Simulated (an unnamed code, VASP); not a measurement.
**Ta2H: VASP beside the unnamed code**

```
CELL_PARAMETERS angstrom
2.75993 0.00000 0.00000
0.00000 2.75993 0.00000
0.00000 0.00000 5.53900
ATOMIC_POSITIONS crystal
Ta 0.50000 0.50000 0.24969
Ta 0.50000 0.50000 0.75031
H 0.00000 0.00000 0.00000
```

Change from the starting cell: species swapped into the Ga2Cu type (P4/mmm, No. 123).

Alike in both runs: task relaxation of cell and atoms; functional PBE; k mesh 16 × 16 × 8; occupations gaussian, width 0.1 eV; no spin polarisation.

```csv
,VASP,unnamed code
version,VASP 6.6.1,unnamed code
potentials or method,"VASP PAW PBE potentials, release 64 (Ta_pv, H)","scalar-relativistic, plane waves, PAW"
plane-wave cutoff (eV),600,420
valence electrons in the cell,23,27
```

```csv
,VASP,unnamed code,unnamed code less VASP
"gap on the k mesh at the Fermi level, each at its own relaxed structure (eV)",none,none,-
relaxed volume (Å³/atom),14.03,14.01,-0.014
relaxed cell length with the largest relative difference (Å),2.762,2.761,-0.0010
```

A gap of «none» marks a metal or a gap that the smearing closes. The two sets of potentials don't hold the same shells in valence.

Spin-orbit coupling is left out, which matters for the levels of Ta.

Time and hardware:

- unnamed code: 49 s of wall time on 1 thread of an Arm Neoverse V1, started by `dft run input.yaml --threads 1 --pin off --max-ram 2048MiB --backend cpu --events-out ev --progress --plain --runs-dir out`.

Each time is that of a single run on a host shared with other jobs, which can slow it. The unnamed code's time covers its whole relaxation, of 5 steps. The unnamed code was a development build.
